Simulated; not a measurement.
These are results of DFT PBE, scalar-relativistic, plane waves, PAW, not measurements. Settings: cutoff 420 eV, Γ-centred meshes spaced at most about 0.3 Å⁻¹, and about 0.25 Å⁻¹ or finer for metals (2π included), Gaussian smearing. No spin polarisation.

All energies are static (0 K, no zero-point motion).

Two forms of Zn₃Cd₂O₅ were relaxed alike.

A.

```cif
data_structure
_symmetry_space_group_name_H-M 'I4/mmm'
_symmetry_Int_Tables_number 139
_cell_length_a 3.2451
_cell_length_b 3.2451
_cell_length_c 22.1715
_cell_angle_alpha 90.000
_cell_angle_beta 90.000
_cell_angle_gamma 90.000
_cell_volume 233.48
loop_
_atom_site_label
_atom_site_type_symbol
_atom_site_symmetry_multiplicity
_atom_site_Wyckoff_symbol
_atom_site_fract_x
_atom_site_fract_y
_atom_site_fract_z
_atom_site_occupancy
Zn1 Zn 4 e 0.50000 0.50000 0.09208 1
Zn2 Zn 2 a 0.00000 0.00000 0.00000 1
Cd1 Cd 4 e 0.50000 0.50000 0.30504 1
O1 O 4 e 0.50000 0.50000 0.19050 1
O2 O 4 e 0.00000 0.00000 0.09094 1
O3 O 2 b 0.50000 0.50000 0.00000 1
```

B.

```cif
data_structure
_symmetry_space_group_name_H-M 'Imm2'
_symmetry_Int_Tables_number 44
_cell_length_a 3.3826
_cell_length_b 17.3530
_cell_length_c 4.7453
_cell_angle_alpha 90.000
_cell_angle_beta 90.000
_cell_angle_gamma 90.000
_cell_volume 278.54
loop_
_atom_site_label
_atom_site_type_symbol
_atom_site_symmetry_multiplicity
_atom_site_Wyckoff_symbol
_atom_site_fract_x
_atom_site_fract_y
_atom_site_fract_z
_atom_site_occupancy
Zn1 Zn 4 d 0.50000 0.40861 0.37679 1
Zn2 Zn 2 b 0.50000 0.00000 0.37680 1
Cd1 Cd 4 d 0.50000 0.19497 0.38551 1
O1 O 4 d 0.50000 0.30967 0.58565 1
O2 O 4 d 0.00000 0.41078 0.14490 1
O3 O 2 a 0.00000 0.00000 0.14102 1
```

Problem. Which would you expect to be lower, and how large is the difference?

Solution. B is lower, by 108 meV/atom. A has Zn and Cd ordered on rock salt sites, space group I4/mmm (No. 139), 11.7 Å³/atom and no gap on its mesh; B has Zn and Cd ordered on zinc blende sites, space group Imm2 (No. 44), 13.9 Å³/atom and a gap of 0.13 eV. Counting O atoms around Cd and Zn (those within 1.25 times the shortest such distance or 1.15 times the sum of covalent radii, 1.27 where that leaves under three; a plus sign parts nearer from farther groups; a slash parts the counts of unlike sites), A has Zn 2+4/6, Cd 5+1 and B has Zn 4, Cd 4. The lower one is the more open, so pressure narrows the difference. In A, Zn on a site of symmetry 4mm has 1 O at 2.04 Å and 5 O at 2.18–2.29 Å; around Cd lie 5 O at 2.30–2.31 Å and 1 O at 2.54 Å; around O on a site of symmetry 4mm lie 1 Zn at 2.18 Å, 4 Cd at 2.30 Å and 1 Cd at 2.54 Å; 3 more sites not described. In B, around Zn on a site of symmetry m lie 4 O at 1.98–2.02 Å; around Cd lie 4 O at 2.21 Å; O on a site of symmetry m has 1 Zn at 1.98 Å and 3 Cd at 2.21 Å; 3 more sites not described. Origin: A, invented; B, invented, then shaken at random and relaxed again. Shaken at random and relaxed again, A falls into B, 108 meV/atom lower, so it is a saddle point or a shallow minimum.

Kohn–Sham gaps at this level usually fall short of measured ones. The zero gap of I4/mmm may come from the functional, which often closes small gaps. Cells without such a test can be saddle points.
